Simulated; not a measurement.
ZrSi: modes against the lattice constant

These are results of an electronic-structure code, DFT LDA, scalar-relativistic, plane waves, PAW, not measurements. Cutoff 420 eV, 12×12×12 k-points (Γ-centred), Fermi-Dirac smearing of 0.15 eV. No spin polarisation. Phonons by linear response, acoustic sum rule imposed.

The cell is fixed (symmetry leaves no force on the atoms) and stands under 2.0 GPa:
```
CELL_PARAMETERS angstrom
0.00000 2.95290 2.95290
2.95290 0.00000 2.95290
2.95290 2.95290 0.00000
ATOMIC_POSITIONS crystal
Zr 0.00000 0.00000 0.00000
Si 0.25000 0.25000 0.25000
```

The cell is the ideal cubic zincblende prototype; whether it is the stable structure of this composition wasn't checked. In a metal, frequencies and elastic constants depend on the k mesh and the smearing, soft modes and shear constants most.

Problem. How do the optical zone-centre modes (counted from the lowest optical one, degenerate ones once; i marks imaginary ones) of this metal change over a = 5.906 and 6.005 Å?

Solution.
```tsv
a (Å)	5.906	6.005
pressure (GPa)	2.0	-1.4
mode 1 (cm⁻¹)	331	309
```

Timing: two timed runs behind this (LDA phonon) took 62 s of wall time each, on one thread (processor not recorded). Launch command: `dft run input.yaml --threads 1 --pin off --max-ram 1228MiB --backend cpu --events-out ev --progress --plain --runs-dir out`. The program was a development build.
